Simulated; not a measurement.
All numbers below come from DFT PBE, scalar-relativistic, plane waves, PAW. All cells share a 420 eV cutoff and Γ-centred k meshes spaced at most about 0.3 Å⁻¹ (about 0.25 or finer for metals, 2π included). No spin polarisation.

Each guess is relaxed in cell and atoms at zero pressure, on a coarse mesh first where it starts far from rest and then on a converged one. The steps can't lower the symmetry of the start, but it can rise. Energies are static (0 K, no zero-point motion).

Two unrelaxed guesses for Ti3W2:

A.

```cif
data_structure
_symmetry_space_group_name_H-M 'R-3m:H'
_symmetry_Int_Tables_number 166
_cell_length_a 3.1713
_cell_length_b 3.1713
_cell_length_c 23.0644
_cell_angle_alpha 90.000
_cell_angle_beta 90.000
_cell_angle_gamma 120.000
_cell_volume 200.89
loop_
_atom_site_label
_atom_site_type_symbol
_atom_site_symmetry_multiplicity
_atom_site_Wyckoff_symbol
_atom_site_fract_x
_atom_site_fract_y
_atom_site_fract_z
_atom_site_occupancy
Ti1 Ti 6 c 0.66667 0.33333 0.11275 1
Ti2 Ti 3 a 0.00000 0.00000 0.00000 1
W1 W 6 c 0.33333 0.66667 0.27859 1
```

B.

```cif
data_structure
_symmetry_space_group_name_H-M 'P-3m1'
_symmetry_Int_Tables_number 164
_cell_length_a 4.1784
_cell_length_b 4.1784
_cell_length_c 5.1535
_cell_angle_alpha 90.000
_cell_angle_beta 90.000
_cell_angle_gamma 120.000
_cell_volume 77.92
loop_
_atom_site_label
_atom_site_type_symbol
_atom_site_symmetry_multiplicity
_atom_site_Wyckoff_symbol
_atom_site_fract_x
_atom_site_fract_y
_atom_site_fract_z
_atom_site_occupancy
Ti1 Ti 1 a 0.00000 0.00000 0.00000 1
Ti2 Ti 2 d 0.33333 0.66667 0.64683 1
W1 W 2 d 0.33333 0.66667 0.16613 1
```

Task: Do they relax into the same structure? If not, which is lower?

Result: No. A ends lower, by 200 meV/atom. A: R-3m at 13.4 Å³/atom → R-3m at 16.7 Å³/atom; B: P-3m1 at 15.6 Å³/atom → P-3m1 at 18.7 Å³/atom. Counting all near atoms (those within 1.25 times the shortest distance at each site; a plus sign parts nearer from farther groups; a slash parts the counts of unlike sites), the end of A has Ti 12, W 12 and the end of B has Ti 2+6/6+6, W 11. End of A. Conventional cell: a = 2.843 Å, c = 35.866 Å. Ti on a site of symmetry 3m is surrounded by 9 Ti at 2.84–2.86 Å and 3 W at 2.92 Å; Ti on a site of symmetry -3m has 6 Ti at 2.84 Å and 6 W at 2.90 Å; W has 6 W at 2.84 Å and 6 Ti at 2.90–2.92 Å. End of B. Conventional cell: a = 4.591 Å, c = 5.116 Å. Ti on a site of symmetry -3m is surrounded by 6 W at 2.71 Å and 6 Ti at 3.26 Å; Ti on a site of symmetry 3m is surrounded by 1 W at 2.47 Å, 1 W at 2.64 Å, 3 W at 2.96 Å, 3 Ti at 2.97 Å and 3 Ti at 3.26 Å; W is surrounded by 1 Ti at 2.47 Å, 4 Ti at 2.64–2.71 Å, 3 W at 2.89 Å and 3 Ti at 2.96 Å.

Ends held by symmetry can be saddle points. Neither end is the lowest form computed: that has Ti and W ordered on bcc sites, space group R-3m (No. 166) and lies 232 meV/atom below the better end. Even the lowest of the cells shown lies +0.23 eV/atom against the elements. Spin–orbit coupling, which can matter for W, is left out. Some candidate types were left out of the draw beforehand, so a known form may be missing.
